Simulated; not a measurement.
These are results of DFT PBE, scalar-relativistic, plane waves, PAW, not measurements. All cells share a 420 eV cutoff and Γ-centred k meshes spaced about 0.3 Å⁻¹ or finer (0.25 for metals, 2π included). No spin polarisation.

Temperature and zero-point effects are left out.

Compare these two cells of Rb3Sr3Pb2, each relaxed at this level.

A.

```xyz
8
Lattice="8.1873 0.0000 0.0000 -4.0937 7.0904 0.0000 0.0000 0.0000 6.2959" Properties=species:S:1:pos:R:3 pbc="T T T"
Rb    5.9898    3.4582    3.1479
Rb    2.1975    3.4582    3.1479
Rb    4.0937    0.1739    3.1479
Sr    2.1964    5.9950    0.0000
Sr   -2.1964    5.9950    0.0000
Sr    0.0000    2.1908    0.0000
Pb    0.0000    0.0000    3.1479
Pb    4.0937    2.3635    0.0000
```

B.

```xyz
8
Lattice="7.8223 0.0000 0.0000 -3.9111 6.7743 0.0000 0.0000 0.0000 7.9939" Properties=species:S:1:pos:R:3 pbc="T T T"
Rb    3.4721    0.0000    3.9970
Rb   -1.7360    3.0069    3.9970
Rb    2.1751    3.7674    3.9970
Sr    5.3641    0.0000    0.0000
Sr   -2.6821    4.6455    0.0000
Sr    1.2291    2.1288    0.0000
Pb    0.0000    0.0000    5.5690
Pb    0.0000    0.0000    2.4249
```

Question: Which is lower in energy, and by how much?

Answer: B is lower, by 14 meV/atom. A has space group P-6m2 (No. 187), 45.7 Å³/atom and no gap on its mesh; B has space group P-62m (No. 189), 53.0 Å³/atom and no gap. Counting all near atoms (those within 1.25 times the shortest distance at each site; a plus sign parts nearer from farther groups), A has Rb 12, Sr 12, Pb 12 and B has Rb 6+4, Sr 2+2, Pb 4+3. The lower one is the more open, so pressure narrows the difference. In A, Rb has 2 Rb at 3.79 Å, 2 Pb at 3.83 Å, 4 Sr at 4.04 Å, 2 Pb at 4.10 Å and 2 Rb at 4.39 Å; Sr is surrounded by 2 Sr at 3.79 Å, 2 Pb at 3.84 Å, 4 Rb at 4.04 Å, 2 Pb at 4.10 Å and 2 Sr at 4.39 Å; around Pb on its first site lie 6 Sr at 3.84 Å and 6 Rb at 4.10 Å; 1 more site not described. In B, Rb has 2 Pb at 3.81 Å, 4 Rb at 3.98 Å and 2 Sr at 4.42 Å; around Sr lie 2 Pb at 3.45 Å, 2 Sr at 4.26 Å and 2 Rb at 4.42 Å; Pb has 1 Pb at 3.14 Å, 3 Sr at 3.45 Å and 3 Rb at 3.81 Å. Both come from trial cells of a structure search.

The k mesh leaves some 4 meV/atom of noise in the energy of each metallic cell. Spin–orbit coupling, which can matter for Pb, is left out. With atoms moved at random, B came back, yet its phonons dip to 12i cm⁻¹, so its stability is open. Other cells relaxed within their symmetry can be saddle points.

Wall time of the runs, where recorded: PBE cell relaxation (2 runs, 8 atoms), 6 to 6.1 min each on one thread; PBE phonon run, 7.7 min on 3 threads. They ran on Arm Neoverse V2. Launch command of the longest: `dft run input.yaml --threads 3 --pin off --max-ram 7680MiB --backend cpu --events-out ev --progress --plain --runs-dir out`. The times give a sense of scale, and aren't a controlled comparison. The hosts were shared, so the times are rough. The program was a development build.
